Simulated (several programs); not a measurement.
**Many methods on one cell: MgZnO2 (ordering on rocksalt)**

MgZnO2, ordered on the rocksalt lattice (R-3m) with 4 atoms a cell, relaxed with r2SCAN in the unnamed code, was computed with several methods. The symmetry is R-3m (No. 166, trigonal); a = 3.001 Å, c = 14.625 Å in the conventional setting, 9.50 Å³ an atom. Mg has 6 O at 2.10 Å; Zn has 6 O at 2.14 Å; O has 3 Mg at 2.10 Å and 3 Zn at 2.14 Å. (Calculated; spin-unpolarised; the phase may be known or hypothetical.)

```cif
data_structure
_symmetry_space_group_name_H-M 'R-3m:H'
_symmetry_Int_Tables_number 166
_cell_length_a 3.0007
_cell_length_b 3.0007
_cell_length_c 14.6249
_cell_angle_alpha 90.000
_cell_angle_beta 90.000
_cell_angle_gamma 120.000
_cell_volume 114.04
loop_
_atom_site_label
_atom_site_type_symbol
_atom_site_symmetry_multiplicity
_atom_site_Wyckoff_symbol
_atom_site_fract_x
_atom_site_fract_y
_atom_site_fract_z
_atom_site_occupancy
Mg1 Mg 3 a 0.00000 0.00000 0.00000 1
Zn1 Zn 3 b 0.66667 0.33333 0.83333 1
O1 O 6 c 0.33333 0.66667 0.91892 1
```

Gaps and times are for a single point on this cell; volume and bulk modulus come from each method's own relaxation or energy curve at fixed shape, which is too stiff where a cell has free coordinates or axes. Times are rough, from shared hosts (Arm Neoverse N1; Arm Neoverse V1), and each method has its own mesh and cell size. A double dagger marks a value from a curve with shape and coordinates held. Gaps from k meshes are read at a limited set of points (mesh, symmetry points, PBE's band edges), so each method's own least gap may be somewhat smaller. Minimal bases can be far off for gaps. Times of the plane-wave ladder aren't listed, since it ran on unlike processors and cards. GLLB-SC's gap includes the derivative discontinuity. d marks a direct gap, i an indirect one (no mark: not told apart), a dash a value that wasn't computed or didn't pass its checks.

| method | kind | gap (eV) | own volume (Å³/atom) | bulk modulus (GPa) | atoms computed | processor time |
| --- | --- | --- | --- | --- | --- | --- |
| light PBE (260 eV and a coarse mesh) | light plane-wave | 2.59 i | – | – | 4 | 1.1 s |
| PBE | semilocal | 2.68 i | 9.88 | 157‡ | 4 | – |
| r2SCAN | semilocal | 3.38 i | 9.50 | 179‡ | 4 | – |
| PBE/SZV (CP2K) | small basis | 1.59 i | – | – | 4 | – |
| PBE/single zeta (GPAW) | small basis | 1.23 i | – | – | 4 | – |
| PBE/DZVP (CP2K) | small basis | 2.61 i | – | – | 4 | – |
| GLLB-SC (GPAW) | model potential | 4.72 | – | – | 4 | – |
| PBE0 | hybrid | 5.19 i | – | – | 4 | – |
| HSE06 | hybrid | 4.47 i | – | – | 4 | – |

Against HSE06 (4.47 eV) and with closed or daggered gaps left aside, the nearest gap at the points sampled is that of GLLB-SC (GPAW) (+0.25 eV) and the farthest that of PBE/single zeta (GPAW) (-3.24 eV). HSE06 is only a yardstick of convenience: for gaps this wide it usually falls short of measured ones, so a larger value can be the better one.
